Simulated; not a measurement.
Equation of state of nickel, diamond

Theory: DFT, BLYP, plane waves (420 eV) with PAW, scalar-relativistic. (PAW data from PBE, frozen cores regenerated.)

The cell is scaled uniformly from the relaxed one, with fractional coordinates and shape fixed. Energies are extrapolated to zero smearing, pressures are those at the given smearing. Magnetic state: ferromagnetic.

| V (Å³/atom) | E − E₀ (meV/atom) | P (GPa) | sphere moment (μB) |
| --- | --- | --- | --- |
| 15.376 | 76.1 | 13.43 | 0.79 |
| 16.075 | 30.6 | 7.86 | 0.80 |
| 16.774 | 6.7 | 3.46 | 0.81 |
| 17.473 | 0.0 | -0.02 | 0.82 |
| 18.172 | 6.8 | -2.76 | 0.83 |
| 18.871 | 24.2 | -4.91 | 0.84 |
| 19.569 | 49.9 | -6.58 | 0.85 |

(1) Fit a third-order Birch-Murnaghan equation.

Results:

(1) V₀ = 17.44 Å³/atom, B₀ = 78 GPa, B₀′ = 4.9.

Cost: 7 timed runs behind this (BLYP equation of state; inputs of 2 atoms) took 2 to 2.5 s of wall time each (median 2.5 s), on 2 threads (processor not recorded). The program was a development build.
